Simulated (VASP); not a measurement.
# AlGa7As8 (F-43m) in VASP: notebook

Runs on AlGa7As8. Level: PBEsol. Tasks: relaxation of cell and atoms.

All numbers are computed with VASP 6.6.1; they aren't measurements. Logs are shortened: lines on timing, memory, paths and dates and some standing lists are left out, and cuts for length are marked.

## 1. The crystal as given

The structure is cubic, space group F-43m (No. 216). The conventional cell has a = 11.309 Å, b = 11.309 Å, c = 11.309 Å, α = 90.00°, β = 90.00°, γ = 90.00°. Al (site symmetry -43m) has 4 As at 2.45 Å as nearest neighbours. Around Ga (site symmetry 2mm) lie 4 As at 2.45 Å. Ga (site symmetry -43m) has 4 As at 2.45 Å as nearest neighbours. As (site symmetry 3m) has 1 Al at 2.45 Å and 3 Ga at 2.45 Å as nearest neighbours. Around As (site symmetry 3m) lie 4 Ga at 2.45 Å.

The cell was built by a generator and needn't be a form met in nature.

## 2. Relaxation of cell and atoms, PBEsol

The input, INCAR:

```
SYSTEM = AlGa7As8
PREC     = Accurate       ! precision mode
ENCUT    = 600            ! plane-wave cutoff, eV
EDIFF    = 1E-6           ! SCF threshold, eV
ISMEAR   = 0              ! smearing method
SIGMA    = 0.03           ! smearing width, eV
LREAL    = .False.        ! projectors in reciprocal space
LASPH    = .True.         ! aspherical terms in the spheres
NELM     = 80             ! most SCF steps
ALGO     = Normal         ! electronic algorithm
ISIF     = 3              ! what is computed and relaxed
LWAVE    = .False.        ! write WAVECAR
LCHARG   = .False.        ! write CHGCAR
GGA      = PS             ! functional
IBRION   = 2              ! ionic algorithm
NSW      = 90             ! ionic steps
EDIFFG   = -0.01          ! ionic threshold
KPAR     = 4
```

The input, KPOINTS:

```
regular mesh
0
Gamma
  6 6 6
  0 0 0
```

The input, POSCAR:

```
AlGa7As8
1.0
   -5.6545875000      5.6545875000      0.0000000000
   -5.6545875000      0.0000000000      5.6545875000
    0.0000000000      5.6545875000      5.6545875000
Al Ga As
1 7 8
Direct
    0.0000000000      0.0000000000      0.0000000000
    0.5000000000      0.0000000000      0.0000000000
    0.0000000000      0.5000000000      0.0000000000
    0.0000000000      0.0000000000      0.5000000000
    0.5000000000      0.5000000000      0.0000000000
    0.5000000000      0.0000000000      0.5000000000
    0.0000000000      0.5000000000      0.5000000000
    0.5000000000      0.5000000000      0.5000000000
    0.8750000000      0.8750000000      0.3750000000
    0.3750000000      0.8750000000      0.3750000000
    0.8750000000      0.3750000000      0.3750000000
    0.8750000000      0.8750000000      0.8750000000
    0.3750000000      0.3750000000      0.3750000000
    0.3750000000      0.8750000000      0.8750000000
    0.8750000000      0.3750000000      0.8750000000
    0.3750000000      0.3750000000      0.8750000000
```

Potentials or basis: VASP PAW PBE potentials, release 64 (Al, Ga_d, As).

The run is started by

```console
$ cat potpaw_PBE.64/Al/POTCAR potpaw_PBE.64/Ga_d/POTCAR potpaw_PBE.64/As/POTCAR > POTCAR
$ mpirun -np 4 vasp_std > vasp.out
```

OUTCAR:

```text
SYSTEM = AlGa7As8
   PREC = Accurate
   ENCUT = 600
   EDIFF = 1E-6
   ISMEAR = 0
   LREAL = .False.
   LASPH = .True.
   NELM = 80
   ISIF = 3
   GGA = PS
   IBRION = 2
   NSW = 90
   EDIFFG = -0.01

 ion  position               nearest neighbor table
   1  0.000  0.000  0.000-   9 2.45  12 2.45  14 2.45  15 2.45
   2  0.500  0.000  0.000-  10 2.45  12 2.45  14 2.45  16 2.45
   3  0.000  0.500  0.000-  11 2.45  12 2.45  15 2.45  16 2.45
   4  0.000  0.000  0.500-   9 2.45  10 2.45  11 2.45  12 2.45
   5  0.500  0.500  0.000-  13 2.45  14 2.45  15 2.45  16 2.45
   6  0.500  0.000  0.500-   9 2.45  10 2.45  13 2.45  14 2.45
[... 8 lines left out ...]
  15  0.875  0.375  0.875-   1 2.45   3 2.45   5 2.45   7 2.45
  16  0.375  0.375  0.875-   2 2.45   3 2.45   5 2.45   8 2.45

  LATTYP: Found a face centered cubic cell.
 ALAT       =    11.3091750000

  Lattice vectors:

 A1 = (  -5.6545875000,   5.6545875000,   0.0000000000)
 A2 = (  -5.6545875000,   0.0000000000,   5.6545875000)
 A3 = (   0.0000000000,   5.6545875000,   5.6545875000)

Analysis of symmetry for initial positions (statically):
=====================================================================
 Subroutine PRICEL returns:
 Original cell was already a primitive cell.

 Routine SETGRP: Setting up the symmetry group for a
 face centered cubic supercell.

 Subroutine GETGRP returns: Found 24 space group operations
 (whereof 24 operations were pure point group operations)
 out of a pool of 48 trial point group operations.

The static configuration has the point symmetry T_d .

Analysis of symmetry for dynamics (positions and initial velocities):
=====================================================================
 Subroutine PRICEL returns:
 Original cell was already a primitive cell.

 Routine SETGRP: Setting up the symmetry group for a
 face centered cubic supercell.

 Subroutine GETGRP returns: Found 24 space group operations
 (whereof 24 operations were pure point group operations)
 out of a pool of 48 trial point group operations.

The dynamic configuration has the point symmetry T_d .

 Subroutine INISYM returns: Found 24 space group operations
 (whereof 24 operations are pure point group operations),
 and found     1 'primitive' translations

----------------------------------------------------------------------------------------

                                     Primitive cell

  volume of cell :     361.6036

  direct lattice vectors                    reciprocal lattice vectors
    -5.654587500  5.654587500  0.000000000    -0.088423780  0.088423780 -0.088423780
    -5.654587500  0.000000000  5.654587500    -0.088423780 -0.088423780  0.088423780
     0.000000000  5.654587500  5.654587500     0.088423780  0.088423780  0.088423780

  length of vectors
     7.996794332  7.996794332  7.996794332     0.153154479  0.153154479  0.153154479

  position of ions in fractional coordinates (direct lattice)
     0.000000000  0.000000000  0.000000000
     0.500000000  0.000000000  0.000000000
     0.000000000  0.500000000  0.000000000
     0.000000000  0.000000000  0.500000000
     0.500000000  0.500000000  0.000000000
     0.500000000  0.000000000  0.500000000
[... 8 lines left out ...]
     0.875000000  0.375000000  0.875000000
     0.375000000  0.375000000  0.875000000

  ion indices of the primitive-cell ions
   primitive index   ion index
                 1           1
                 2           2
                 3           3
                 4           4
                 5           5
                 6           6
[... 8 lines left out ...]
                15          15
                16          16

----------------------------------------------------------------------------------------

 KPOINTS: regular mesh

Automatic generation of k-mesh.
 Grid dimensions read from file:
 generate k-points for:    6    6    6

 Generating k-lattice:

  Cartesian coordinates                     Fractional coordinates (reciprocal lattice)
    -0.014737297  0.014737297 -0.014737297     0.166666667  0.000000000  0.000000000
    -0.014737297 -0.014737297  0.014737297     0.000000000  0.166666667  0.000000000
     0.014737297  0.014737297  0.014737297     0.000000000  0.000000000  0.166666667

  Length of vectors
     0.025525747  0.025525747  0.025525747

  Shift w.r.t. Gamma in fractional coordinates (k-lattice)
     0.000000000  0.000000000  0.000000000

 Subroutine IBZKPT returns following result:
 ===========================================

 Found     16 irreducible k-points:

 Following reciprocal coordinates:
            Coordinates               Weight
  0.000000  0.000000  0.000000      1.000000
  0.166667  0.000000  0.000000      8.000000
  0.333333  0.000000  0.000000      8.000000
  0.500000  0.000000  0.000000      4.000000
  0.166667  0.166667  0.000000      6.000000
  0.333333  0.166667  0.000000     24.000000
[... 8 lines left out ...]
 -0.333333  0.333333  0.166667     24.000000
 -0.333333  0.500000  0.166667     12.000000
   k-points           NKPTS =     16   k-points in BZ     NKDIM =     16   number of bands    NBANDS=     80
   number of dos      NEDOS =    301   number of ions     NIONS =     16
   total plane-waves  NPLWV = 262144
   dimension x,y,z NGX =    64 NGY =   64 NGZ =   64
   dimension x,y,z NGXF=   128 NGYF=  128 NGZF=  128
   ions per type =               1   7   8
   NGX,Y,Z   is equivalent  to a cutoff of  13.31, 13.31, 13.31 a.u.
   NGXF,Y,Z  is equivalent  to a cutoff of  26.61, 26.61, 26.61 a.u.
 SYSTEM =  AlGa7As8
   PREC   = accura    normal or accurate (medium, high low for compatibility)
   ISTART =      0    job   : 0-new  1-cont  2-samecut
   ICHARG =      2    charge: 1-file 2-atom 10-const
   ISPIN  =      1    spin polarized calculation?
   LNONCOLLINEAR =      F non collinear calculations
   LSORBIT =      F    spin-orbit coupling
   LASPH  =      T    aspherical Exc in radial PAW
   ENCUT  =  600.0 eV  44.10 Ry    6.64 a.u.  15.97 15.97 15.97*2*pi/ulx,y,z
   NELM   =     80;   NELMIN=  2; NELMDL= -5     # of ELM steps
   EDIFF  = 0.1E-05   stopping-criterion for ELM
   LREAL  =      F    real-space projection
   EDIFFG = -.1E-01   stopping-criterion for IOM
   NSW    =     90    number of steps for IOM
   IBRION =      2    ionic relax: 0-MD 1-quasi-New 2-CG
   NFREE  =      1    steps in history (QN), initial steepest desc. (CG)
   ISIF   =      3    stress and relaxation
   ISYM   =      2    0-nonsym 1-usesym 2-fastsym
   POTIM  = 0.5000    time-step for ionic-motion
   TEBEG  =    0.0;   TEEND  =   0.0 temperature during run
   PSTRESS=    0.0 pullay stress
   NELECT =     134.0000    total number of electrons
   NUPDOWN=      -1.0000    fix difference up-down
   EMIN   =  10.00;   EMAX   =-10.00  energy-range for DOS
   EFERMI =   0.00;   METHOD = LEGACY
   ISMEAR =     0;   SIGMA  =   0.03  broadening in eV -4-tet -1-fermi 0-gaus
   EFERMI_NEDOS =   21; number of points for ismear=-14 and -15
   IALGO  =     38    algorithm
   IMIX   =      4    mixing-type and parameters
     AMIX     =   0.40;   BMIX     =  1.00
     AMIX_MAG =   1.60;   BMIX_MAG =  1.00
  volume/ion in A,a.u.               =      22.60       152.51
  Fermi-wavevector in a.u.,A,eV,Ry     =   1.175887  2.222104 18.812907  1.382710
  Thomas-Fermi vector in A             =   2.312260
   LORBIT       =      0    0 simple, 1 ext, 2 COOP (PROOUT), +10 PAW based schemes
   GGA     = PS    functional components
   LHFCALC =     F    Hartree Fock is set to
   AEXX    =    0.0000 exact exchange contribution
   IVDW    =     0    specifies the selected vdW correction
   LEPSILON=     F    determine dielectric tensor
   LRPA    =     F    only Hartree local field effects (RPA)
 conjugate gradient relaxation of ions
 non-spin polarized calculation
 Gauss-broadening in eV      SIGMA  =   0.03
  energy-cutoff  :      600.00
  volume of cell :      361.60
 maximum number of plane-waves:     12150
   NGX = 31   NGY = 31   NGZ = 31

--------------------------------------- Ionic step        1  -------------------------------------------

 number of electron     134.0000074 magnetization

 Free energy of the ion-electron system (eV)
  ---------------------------------------------------
  ext. energy  EPLUGINS =         0.00000000
  ---------------------------------------------------
  free energy    TOTEN  =       -73.68330400 eV

  energy without entropy =      -73.68330400  energy(sigma->0) =      -73.68330400

------------------------ aborting loop because EDIFF is reached ----------------------------------------

  FORCE on cell =-STRESS in cart. coord.  units (eV):
  Direction    XX          YY          ZZ          XY          YZ          ZX
  --------------------------------------------------------------------------------------
  -------------------------------------------------------------------------------------
  Total        0.9261627      0.9261627      0.9261627      0.0000000      0.0000000      0.0000000
  in kB        4.1036007      4.1036007      4.1036007      0.0000000      0.0000000      0.0000000
  external PRESSURE =       4.1036007 kB  Pullay stress =       0.0000000 kB
[... 285 lines left out ...]
  energy  without entropy=      -73.6862544853  energy(sigma->0) =      -73.68625449

--------------------------------------- Ionic step        7  -------------------------------------------

 number of electron     134.0000072 magnetization

 Free energy of the ion-electron system (eV)
  ---------------------------------------------------
  ext. energy  EPLUGINS =         0.00000000
  ---------------------------------------------------
  free energy    TOTEN  =       -73.68628820 eV

  energy without entropy =      -73.68628820  energy(sigma->0) =      -73.68628820

 E-fermi :   3.9048     XC(G=0):  -9.6752

 val. band max:        3.7439447246   @ k =   0.0000   0.0000   0.0000
 cond. band min:       4.2830556846   @ k =   0.0000   0.0000   0.0000
 fundamental gap:      0.5391109601
 Fermi energy:         3.9047838175

 k-point     1 :       0.0000    0.0000    0.0000
  band No.  band energies     occupation
      1     -11.0662      2.00000
      2     -11.0662      2.00000
      3     -11.0662      2.00000
      4     -11.0450      2.00000
      5     -11.0214      2.00000
      6     -11.0214      2.00000
[... 1301 lines left out ...]
     78       7.7339      0.00000
     79       7.7770      0.00000
 [bands above 79 left out]

------------------------ aborting loop because EDIFF is reached ----------------------------------------

  FORCE on cell =-STRESS in cart. coord.  units (eV):
  Direction    XX          YY          ZZ          XY          YZ          ZX
  --------------------------------------------------------------------------------------
  -------------------------------------------------------------------------------------
  Total        0.0063043      0.0063043      0.0063043      0.0000000      0.0000000      0.0000000
  in kB        0.0277692      0.0277692      0.0277692      0.0000000      0.0000000      0.0000000
  external PRESSURE =       0.0277692 kB  Pullay stress =       0.0000000 kB
[... 31 lines left out ...]
  FREE ENERGIE OF THE ION-ELECTRON SYSTEM (eV)
  ---------------------------------------------------
  free  energy   TOTEN  =       -73.6862882044 eV

  energy  without entropy=      -73.6862882044  energy(sigma->0) =      -73.68628820

 reached required accuracy - stopping structural energy minimisation
```

Wall time 9.6 min (4 MPI ranks of Intel Xeon Platinum 8488C (Sapphire Rapids), shared host); peak memory 0.93 GiB.

What came out:

* Free energy: -73.6863 eV
* Relaxed volume: 22.73 Å³/atom
* Relaxed cell: a = 8.012 Å, b = 8.012 Å, c = 8.012 Å, α = 60.00°, β = 60.00°, γ = 60.00°
* Space group after relaxing (to 0.05 Å): F-43m (No. 216)
* Energy gained by relaxing: 0.2 meV/atom
* Ionic steps: 7
* Pressure after relaxing: 0.0 GPa
* Band gap on the k mesh: 0.54 eV, direct

The path:
```
step  energy change (eV)  largest force (eV/Å)  pressure (GPa)  volume (Å³)
   1              0.0000                0.0224            0.41       361.60
   2             -0.0025                0.0086           -0.13       364.64
   3             -0.0030                0.0124           -0.03       363.85
   4             -0.0029                0.0150            0.04       363.70
   5             -0.0030                0.0111           -0.01       363.79
   6             -0.0030                0.0140            0.02       363.74
   7             -0.0030                0.0044            0.00       363.74
```

Final structure:
```cif
data_structure
_symmetry_space_group_name_H-M 'P 1'
_symmetry_Int_Tables_number 1
_cell_length_a 8.0125
_cell_length_b 8.0125
_cell_length_c 8.0125
_cell_angle_alpha 60.000
_cell_angle_beta 60.000
_cell_angle_gamma 60.000
_cell_volume 363.74
loop_
_atom_site_label
_atom_site_type_symbol
_atom_site_fract_x
_atom_site_fract_y
_atom_site_fract_z
_atom_site_occupancy
Al1 Al 0.00000 0.00000 0.00000 1
Ga1 Ga 0.50012 0.99988 0.99988 1
Ga2 Ga 0.99988 0.50012 0.99988 1
Ga3 Ga 0.99988 0.99988 0.50012 1
Ga4 Ga 0.50012 0.50012 0.99988 1
Ga5 Ga 0.50012 0.99988 0.50012 1
Ga6 Ga 0.99988 0.50012 0.50012 1
Ga7 Ga 0.50000 0.50000 0.50000 1
As1 As 0.87497 0.87497 0.37508 1
As2 As 0.37500 0.87499 0.37500 1
As3 As 0.87499 0.37500 0.37500 1
As4 As 0.87497 0.87497 0.87497 1
As5 As 0.37500 0.37500 0.37500 1
As6 As 0.37508 0.87497 0.87497 1
As7 As 0.87497 0.37508 0.87497 1
As8 As 0.37500 0.37500 0.87499 1
```

Levels at points of the mesh, in eV from the valence-band top:
| k point | band 64 | band 65 | band 66 | band 67 | band 68 | band 69 | band 70 | band 71 |
| --- | --- | --- | --- | --- | --- | --- | --- | --- |
| (0.00, 0.00, 0.00) | -1.08 | 0.00 | 0.00 | 0.00 | 0.54 | 0.94 | 0.94 | 0.94 |
| (0.50, 0.00, 0.00) | -0.68 | -0.68 | -0.62 | -0.62 | 1.42 | 1.55 | 2.04 | 2.04 |
| (0.50, 0.50, 0.00) | -1.19 | -1.17 | -1.17 | -1.15 | 1.92 | 2.01 | 2.66 | 2.71 |

Caveat: the PAW data sets were made with another functional, which shifts forces and pressure a little.

## 3. Relaxation of cell and atoms, PBEsol

This run uses another cell than the first one, of 22.73 Å³/atom, 1.006 times its volume.

Edit INCAR of step 2 so:

```diff
@@ -3,3 +3,3 @@
 ENCUT    = 600            ! plane-wave cutoff, eV
-EDIFF    = 1E-6           ! SCF threshold, eV
+EDIFF    = 1E-7           ! SCF threshold, eV
 ISMEAR   = 0              ! smearing method
@@ -16,3 +16,3 @@
 NSW      = 90             ! ionic steps
-EDIFFG   = -0.01          ! ionic threshold
+EDIFFG   = -0.005         ! ionic threshold
 KPAR     = 4
```

KPOINTS is that of step 2.

The input, POSCAR:

```
AlGa7As8                                
1.0
   -5.6656763224      5.6656763224      0.0000000000
   -5.6656763224     -0.0000000000      5.6656763224
    0.0000000000      5.6656763224      5.6656763224
  Al              Ga              As            
     1     7     8
Direct
     1.0000000000000000    0.0000000000000000    1.0000000000000000
     0.5001198035575205    0.9998801964424795    0.9998801964424795
     0.9998801964424795    0.5001198035575205    0.9998801964424795
     0.9998801964424795    0.9998801964424795    0.5001198035575205
     0.5001198035575205    0.5001198035575205    0.9998801964424795
     0.5001198035575205    0.9998801964424795    0.5001198035575205
     0.9998801964424795    0.5001198035575205    0.5001198035575205
     0.5000000000000000    0.5000000000000000    0.5000000000000000
     0.8749736167517531    0.8749736167517531    0.3750791497447412
     0.3750049078283225    0.8749852765150326    0.3750049078283225
     0.8749852765150326    0.3750049078283225    0.3750049078283225
     0.8749736167517531    0.8749736167517531    0.8749736167517531
     0.3750049078283225    0.3750049078283225    0.3750049078283225
     0.3750791497447412    0.8749736167517531    0.8749736167517531
     0.8749736167517531    0.3750791497447412    0.8749736167517531
     0.3750049078283225    0.3750049078283225    0.8749852765150326
```

Potentials or basis: VASP PAW PBE potentials, release 64 (Al, Ga_d, As).

The run is started by

```console
$ cat potpaw_PBE.64/Al/POTCAR potpaw_PBE.64/Ga_d/POTCAR potpaw_PBE.64/As/POTCAR > POTCAR
$ mpirun -np 4 vasp_std > vasp.out
```

Run time: 4.6 min. Hardware: 4 MPI ranks of Intel Xeon Platinum 8488C (Sapphire Rapids), shared host; peak memory 0.92 GiB.

It converged, with:

```
Free energy                            : -73.6866 eV
Relaxed volume                         : 22.74 Å³/atom
Relaxed cell                           : a = 8.013 Å, b = 8.013 Å, c = 8.013 Å, α = 60.00°, β = 60.00°, γ = 60.00°
Space group after relaxing (to 0.05 Å) : F-43m (No. 216)
Energy gained by relaxing              : 0.0 meV/atom
Ionic steps                            : 2
Pressure after relaxing                : 0.0 GPa
Band gap on the k mesh                 : 0.54 eV, direct
```

Final structure:
```yaml
crystal:
  lattice:
    - [-5.66599, 5.66599, 0.00000]
    - [-5.66599, 0.00000, 5.66599]
    - [0.00000, 5.66599, 5.66599]
  atoms:
    - { symbol: Al, position: [0.00000, 0.00000, 0.00000] }
    - { symbol: Ga, position: [0.50014, 0.99986, 0.99986] }
    - { symbol: Ga, position: [0.99986, 0.50014, 0.99986] }
    - { symbol: Ga, position: [0.99986, 0.99986, 0.50014] }
    - { symbol: Ga, position: [0.50014, 0.50014, 0.99986] }
    - { symbol: Ga, position: [0.50014, 0.99986, 0.50014] }
    - { symbol: Ga, position: [0.99986, 0.50014, 0.50014] }
    - { symbol: Ga, position: [0.50000, 0.50000, 0.50000] }
    - { symbol: As, position: [0.87497, 0.87497, 0.37509] }
    - { symbol: As, position: [0.37500, 0.87499, 0.37500] }
    - { symbol: As, position: [0.87499, 0.37500, 0.37500] }
    - { symbol: As, position: [0.87497, 0.87497, 0.87497] }
    - { symbol: As, position: [0.37500, 0.37500, 0.37500] }
    - { symbol: As, position: [0.37509, 0.87497, 0.87497] }
    - { symbol: As, position: [0.87497, 0.37509, 0.87497] }
    - { symbol: As, position: [0.37500, 0.37500, 0.87499] }
```

Levels at points of the mesh, in eV from the valence-band top:
| k point | band 63 | band 64 | band 65 | band 66 | band 67 | band 68 | band 69 | band 70 | band 71 | band 72 |
| --- | --- | --- | --- | --- | --- | --- | --- | --- | --- | --- |
| (0.00, 0.00, 0.00) | -1.08 | -1.08 | 0.00 | 0.00 | 0.00 | 0.54 | 0.94 | 0.94 | 0.94 | 1.28 |
| (0.50, 0.00, 0.00) | -1.96 | -0.68 | -0.68 | -0.61 | -0.61 | 1.42 | 1.55 | 2.04 | 2.04 | 2.16 |
| (0.50, 0.50, 0.00) | -1.61 | -1.19 | -1.17 | -1.17 | -1.15 | 1.92 | 2.01 | 2.66 | 2.71 | 2.71 |

Caveat: the PAW data sets were made with another functional, which shifts forces and pressure a little. A hybrid or GW would open this gap; PBEsol tends to underestimate it.
